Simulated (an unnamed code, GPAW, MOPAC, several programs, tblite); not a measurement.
What each method gives for ZrSSe (Janus 1T monolayer)

ZrSSe (Janus 1T monolayer), relaxed with r2SCAN in the unnamed code, was computed with several methods. The sheet's in-plane cell has a = 3.751 Å, b = 3.751 Å (γ = 120.0°), and its outermost atoms lie 2.99 Å apart along the normal. Around Zr lie 3 S at 2.57 Å and 3 Se at 2.70 Å; around S lie 3 Zr at 2.57 Å; around Se lie 3 Zr at 2.70 Å. The calculation is spin-unpolarised, and the structure need not be a phase that has been made.

```
CELL_PARAMETERS angstrom
3.75082 0.00000 0.00000
-1.87541 3.24831 0.00000
0.00000 0.00000 30.62549
ATOMIC_POSITIONS crystal
Zr 0.00000 0.00000 0.29643
S 0.33333 0.66667 0.34145
Se 0.66667 0.33333 0.24374
```
Two periodic directions, a and b.

Gaps and times are for a single point on this cell. Times are rough, from shared hosts (Arm Neoverse V1), and each method has its own mesh and cell size. PM7 (MOPAC) and PM6 (MOPAC): levels, charges or heat of formation failed a check of plausibility, so no values are given. PM6 (MOPAC), PM7 (MOPAC), GFN1-xTB (tblite), GFN2-xTB (tblite) treat a cluster of cells at its zone centre, which samples few k points: where these miss a band edge, the gap comes out too large for that reason alone. Gaps from k meshes are read at a limited set of points (mesh, symmetry points, PBE's band edges), so each method's own least gap may be somewhat smaller. xTB and the PM methods were fitted mostly to molecules, and can miss a solid's gap by electronvolts. Minimal bases can be far off for gaps. GLLB-SC's gap includes the derivative discontinuity. d marks a direct gap, i an indirect one (no mark: not told apart), a dash a value that wasn't computed or didn't pass its checks.

```tsv
method	kind	gap (eV)	atoms computed	processor time
GFN1-xTB (tblite)	tight binding	0.65	27	–
GFN2-xTB (tblite)	tight binding	0.79	27	–
light PBE (260 eV and a coarse mesh)	light plane-wave	0.80 i	3	6 s
PM7 (MOPAC)	semi-empirical	–	27	–
PM6 (MOPAC)	semi-empirical	–	27	–
PBE/single zeta (GPAW)	small basis	0.88 i	3	–
PBE	semilocal	0.82 i	3	21 s
r2SCAN	semilocal	1.13 i	3	55 s
GLLB-SC (GPAW)	model potential	1.75	3	–
```

Against r2SCAN (1.13 eV) and with closed or daggered gaps left aside, the nearest gap at the points sampled is that of PBE/single zeta (GPAW) (-0.25 eV) and the farthest that of GLLB-SC (GPAW) (+0.62 eV). r2SCAN is only a yardstick of convenience: semilocal gaps usually lie below measured ones, which GLLB-SC and hybrids aim to mend.

The runs are scalar-relativistic, without spin-orbit coupling.
